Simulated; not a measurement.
Recipe of this trial structure of SiCl4: species swapped into a database cell of OsO4 (C2, No. 5), with Si on the Os sites and Cl on the O sites. The dimensions are guesses.

```cif
data_structure
_symmetry_space_group_name_H-M 'C2'
_symmetry_Int_Tables_number 5
_cell_length_a 11.1101
_cell_length_b 5.7988
_cell_length_c 6.0939
_cell_angle_alpha 90.000
_cell_angle_beta 117.900
_cell_angle_gamma 90.000
_cell_volume 346.97
loop_
_atom_site_label
_atom_site_type_symbol
_atom_site_symmetry_multiplicity
_atom_site_Wyckoff_symbol
_atom_site_fract_x
_atom_site_fract_y
_atom_site_fract_z
_atom_site_occupancy
Si1 Si 2 a 0.00000 0.00000 0.00000 1
Cl1 Cl 4 c 0.13000 0.21000 0.93000 1
Cl2 Cl 4 c 0.11000 0.79000 0.31000 1
```

All numbers below come from DFT PBE, scalar-relativistic, plane waves, PAW. Cutoff 420 eV, Gaussian smearing, Γ-centred meshes. Cell and atoms relax first on a coarse mesh, the cell is then made exact in the group found at 0.06 to 0.08 Å, and last on a converged mesh; the steps can't lower the symmetry of their start. No spin polarisation.

A guess keeps its type if space group and coordination stay and the shape of the cell changes little (axis ratios within about 15 %, angles within 6°); the volume may change.

Question: Will the relaxed cell still be of the starting type?

Answer: It keeps its type. The symmetry stays C2 (No. 5). The volume per atom grows by 17.7 %, from 34.7 to 40.8 Å³. The shortest distance goes from 2.08 Å (Si–Cl) to 2.04 Å (Si–Cl). Counting neighbours within 15 % of an atom's shortest distance, the start has Cl 1, Si 4 and the end Cl 1, Si 4.

The last run used a 4×4×4 mesh for its 5-atom cell and Gaussian smearing of 0.02 eV. Weakly bound directions are ill-defined at this level, which has no dispersion term. A later test with randomly moved atoms came back to the same energy, though modes that don't fit the test's cell weren't probed.

Timing: 3 of the runs behind this (PBE cell relaxation; inputs of 5 atoms) needed 22 s to 4 min of wall time each, on one thread of Intel Xeon at 2.7 GHz. Launch command: `dft run input.yaml --threads 1 --pin off --max-ram 2560MiB --backend cpu --events-out ev --progress --plain --runs-dir out`. The hosts were shared, and the program was a development build.
